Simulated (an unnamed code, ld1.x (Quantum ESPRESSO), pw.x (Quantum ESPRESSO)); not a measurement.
Equation-of-state test of one PAW potential (V (Z = 23))

| Quantity | Value |
| --- | --- |
| Element | vanadium |
| Generator | ld1.x (Quantum ESPRESSO) 7.5 |
| Type | PAW |
| Functional | PBE |
| Relativity | scalar-relativistic |
| Frozen core | [Ne] |
| Valence charge | 13 |
| Reference configuration | 3s2 3p6 3d3 4s2 4p0 |
| Partial waves | 3s (bound): rcut 1.30, rcutus 1.50 bohr; 4s (bound): rcut 1.30, rcutus 1.50 bohr; 3p (bound): rcut 1.02, rcutus 1.08 bohr; 4p (bound, empty): rcut 1.02, rcutus 1.08 bohr; 3d (bound): rcut 1.75, rcutus 2.20 bohr; 3d channel at 1.7 Ry: rcut 1.75, rcutus 2.20 bohr |
| Local potential | all-electron potential smoothed inside 1.95 bohr (lloc = -1) |
| Core correction | Bessel-smoothed model core, default radius (core density twice the valence density) |
| Augmentation charge | BESSEL, radius 1.10 bohr |

Crystal test: sc V in pw.x 7.5, no spin, 13³ k-points, Fermi–Dirac smearing 0.01 Ry, cutoffs 145/900 Ry. The reference is all-electron LAPW (unnamed code) with the same functional, mesh and smearing; V0 and B0 come from Birch–Murnaghan fits to the pressures at five volumes. Errors are pseudo minus all-electron; Δ is the rms difference of the E(V) curves that follow from these fits, minima aligned, over ±6 % about the mean V0. Mesh and smearing are coarse, so the numbers serve the comparison and aren't converged zero-temperature values; the lattice is a test structure that the element need not adopt.

All-electron: a0 = 2.449 Å (V0 = 14.69 Å³/atom), B0 = 134.7 GPa.

Task: How far does the potential miss the all-electron equation of state?

Result: mean pressure error (GPa): +3.19; a0 (Å): 2.467; a0 error (%): +0.74; B0 error (%): -0.6; Δ (meV/atom): 9.6. This is a poor potential for the solid.

| V (Å³/atom) | P all-electron (GPa) | P pseudo (GPa) |
| --- | --- | --- |
| 13.854 | 8.87 | 12.62 |
| 14.218 | 4.70 | 8.15 |
| 14.583 | 1.01 | 4.19 |
| 14.948 | -2.25 | 0.62 |
| 15.312 | -5.14 | -2.48 |

Task: At the middle volume, how do free energy and pressure move when the wave cutoff is lowered (ecutrho held at 900 Ry)?

Result:

| cutoff (Ry) | shift of F (meV/atom) | shift of P (GPa) |
| --- | --- | --- |
| 65 | +117.5 | -8.22 |
| 87 | +26.5 | +0.04 |
| 116 | +11.0 | -0.53 |

The run at the middle volume (84 k-points, 8 iterations) took about 42 s on one core of a shared host (Neoverse-V1, 32 threads, 247 GiB, load 21).
